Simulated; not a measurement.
**BaTaO3: rattling a relaxed structure**

It was reached by relaxing an invented guess, and it needn't be the stable form of this composition.

These are results of DFT PBE, scalar-relativistic, plane waves, PAW, not measurements. Cutoff 420 eV; k points 10×10×10 on the computed 5-atom cell (Γ-centred); Gaussian smearing, width 0.10 eV; no spin polarisation.

The cell below (5 atoms, space group Pm-3m (No. 221)) is relaxed within its symmetry.

```cif
data_structure
_symmetry_space_group_name_H-M 'P 1'
_symmetry_Int_Tables_number 1
_cell_length_a 4.1175
_cell_length_b 4.1175
_cell_length_c 4.1175
_cell_angle_alpha 90.000
_cell_angle_beta 90.000
_cell_angle_gamma 90.000
_cell_volume 69.81
loop_
_atom_site_label
_atom_site_type_symbol
_atom_site_fract_x
_atom_site_fract_y
_atom_site_fract_z
_atom_site_occupancy
Ba1 Ba 0.00000 0.00000 0.00000 1
Ta1 Ta 0.50000 0.50000 0.50000 1
O1 O 0.50000 0.00000 0.50000 1
O2 O 0.50000 0.50000 0.00000 1
O3 O 0.00000 0.50000 0.50000 1
```

For the test a repeat of it with 10 atoms (edges 4.12, 4.12, 8.24 Å) was strained at random (σ = 1.5 % a component), the atoms were moved at random (σ = 0.10 Å), and all was relaxed again on a coarse 6×6×4 mesh (in the run’s order of axes) with 0.20 eV smearing, with no symmetry imposed.

Spin–orbit coupling, which can matter for Ta, is left out. An odd number of electrons in the primitive cell allows no gap without spin; a larger cell or a magnetic state could open one. The cell is a metal run without spin; a magnetic state may lie lower.

Question: Is the structure stable against such a distortion?

Answer: It returns, within 1 meV/atom of the unmoved cell on that mesh and with the same symmetry when read at 0.1 Å (P-1 at 0.01 Å, so small strains and shifts remain). No instability shows in this cell; modes of other wave vectors, which need another repeat, aren't tested.

Wall time of the runs, where recorded: PBE single point (10 atoms), 6.7 s; PBE cell relaxation (2 runs, 5 to 10 atoms), 14 s to 2.5 min each. They ran on one thread of Intel Xeon 6975P-C (Granite Rapids). Launch command: `dft run input.yaml --threads 1 --pin off --max-ram 2560MiB --backend cpu --events-out ev --progress --plain --runs-dir out`. Each time covers all that its run computed. The hosts were shared, so the times are rough. The program was a development build.
